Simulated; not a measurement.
ZrAs under changes of volume

One of the cells (22.530 Å³/atom); the others are scaled copies at fixed shape and fractional positions:

```
Zr As
1.0
     3.10380    0.00000    0.00000
    -1.55190    2.68797    0.00000
     0.00000    0.00000    5.40108
Zr As
1 1
Cartesian
  0.0000 0.0000 0.0000
  0.0000 0.0000 2.7005
```

The cell was built by a generator and needn't be a form met in nature.

- Program: an electronic-structure code
- Functional: PBE
- Potentials or basis: built-in PAW
- Cutoff: 420 eV (not typed: the program's choice for these potentials)
- k mesh: 10 × 10 × 5
- Occupations: fermi-dirac, width 0.05 eV
- Spin: no spin polarisation

```csv
volume (Å³/atom),energy over the lowest point (meV/atom),pressure (GPa)
21.179,22.82,5.7
21.629,9.81,3.6
22.080,?,?
22.530,0.00,0.0
22.981,2.24,-1.5
23.432,8.68,-2.9
23.882,18.94,-4.2
```

Problem. What does the run at 22.080 Å³/atom give?

Solution. Energy over the lowest point 2.37 meV/atom; pressure 1.8 GPa.

Worked out: A Birch-Murnaghan fit of order 3 (a polynomial in V^(-2/3)) to the other rows has its minimum at 22.53 Å³/atom with B0 = V·E''(V) = 82 GPa and B' = 3.7 at fixed shape and positions, which overstates the stiffness. It gives 2.36 meV/atom at 22.080 Å³/atom, against the run's 2.37, and -dE/dV = 1.7 GPa, against 1.8.

Energies are extrapolated to zero smearing.

Time and hardware: 7 timed runs behind this (PBE single point; inputs of 2 atoms) took 1.2 to 1.8 s of wall time each (median 1.3 s), on one thread of Intel Xeon at 2.3 GHz. Launch command: `dft run input.yaml --threads 1 --pin off --max-ram 3584MiB --backend cpu --events-out ev --progress --plain --runs-dir out`. The hosts were shared with other jobs. The program was a development build.
